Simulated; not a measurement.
**Two states of CoO**

```yaml
crystal:
  lattice:
    - [4.34104, 2.17052, 2.17052]
    - [2.17052, 4.34104, 2.17052]
    - [2.17052, 2.17052, 4.34104]
  atoms:
    - { symbol: Co, position: [0.00000, 0.00000, 0.00000] }
    - { symbol: Co, position: [0.50000, 0.50000, 0.50000] }
    - { symbol: O, position: [0.25000, 0.25000, 0.25000] }
    - { symbol: O, position: [0.75000, 0.75000, 0.75000] }
```

Level: PBE, with U_eff = 4.81 eV on Co d (all-electron-ortho-atomic projectors); 420 eV; 7×7×7 (shifted by 0.5, 0.5, 0.5 steps) mesh; fermi-dirac occupations (width 0.0699 eV); the program, fixed geometry.

State A: Co1 up, Co2 up (collinear spin). State B: Co1 up, Co2 down (collinear spin).

Task: Compare the two self-consistent states.

Result: State B is lower by 30.9 meV an atom at zero smearing.

```
state  free energy (meV/atom)  largest moment in a small sphere (μB)  net moment (μB/cell)  gap on mesh (eV)  pressure (GPa)  largest force (eV/Å)
    A                    30.9                                   2.65                  6.00              1.44             0.0                  0.00
    B                     0.0                                   2.60                  0.00              2.42            -1.7                  0.00
```

Origin: a known structure type with other elements, at an estimated volume, so it need not be a known compound. Caveats: gaps of Fe, Co and Ni magnets come out low on these datasets; an odd or shifted mesh can miss the band edges, so this level's true gap may be smaller.

Run times: of two timed runs behind this (inputs of 4 atoms), the shorter needed 52 s of wall time and the longer 2.1 min, on one thread (processor not recorded). The program was a development build.
